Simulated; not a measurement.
**How long does this run take?**

```yaml
crystal:
  lattice:
    - [4.97, 0.0, 0.0]
    - [0.0, 5.033, 0.0]
    - [-0.92228, 0.0, 5.11045]
  atoms:
    - { symbol: Nb, position: [0.2940355813, 0.0487172447, 0.2189997964] }
    - { symbol: Nb, position: [0.7059644187, 0.5487172447, 0.2810002036] }
    - { symbol: Nb, position: [0.7059644187, 0.9512827553, 0.7810002036] }
    - { symbol: Nb, position: [0.2940355813, 0.4512827553, 0.7189997964] }
    - { symbol: "N", position: [0.4413015564, 0.7545668497, 0.4769105367] }
    - { symbol: "N", position: [0.5586984436, 0.2545668497, 0.0230894633] }
    - { symbol: "N", position: [0.5586984436, 0.2454331503, 0.5230894633] }
    - { symbol: "N", position: [0.4413015564, 0.7454331503, 0.9769105367] }
    - { symbol: O, position: [0.0611949832, 0.3231384484, 0.3477816371] }
    - { symbol: O, position: [0.9388050168, 0.8231384484, 0.1522183629] }
    - { symbol: O, position: [0.9388050168, 0.6768615516, 0.6522183629] }
    - { symbol: O, position: [0.0611949832, 0.1768615516, 0.8477816371] }
kpoints:
  mp_grid: { grid: [4, 4, 4] }
scf:
  occupations: { method: fermi_dirac, width: 0.02 }
hamiltonian:
  xc: r2scan
  pseudopotentials: { kind: paw }
output:
  forces: true
  stress: true
  populations: true
  efg:
    quadrupole_moments_barn: { Nb: -0.32, "N": 0.02044, O: -0.02558 }
    contact_densities: true
```

```sh
dft run input.yaml --threads 1 --pin off --max-ram 2560MiB --backend cpu --events-out ev --progress --plain --runs-dir out
```

It runs on 1 thread of Arm Neoverse V1 (aarch64; 8 cores open to the job, memory cap 2.5 GiB, no GPU), a shared host with a load of 0.3 a core.

Q: Estimate the wall time and the peak memory.

A: About 45 s of wall time (45 s of CPU time) and 0.77 GiB. The run holds 96 valence electrons in 60 bands, about 3235 plane waves a k-point and 30 irreducible k-points, and took 8 SCF iterations. Times on a shared host vary by tens of per cent.
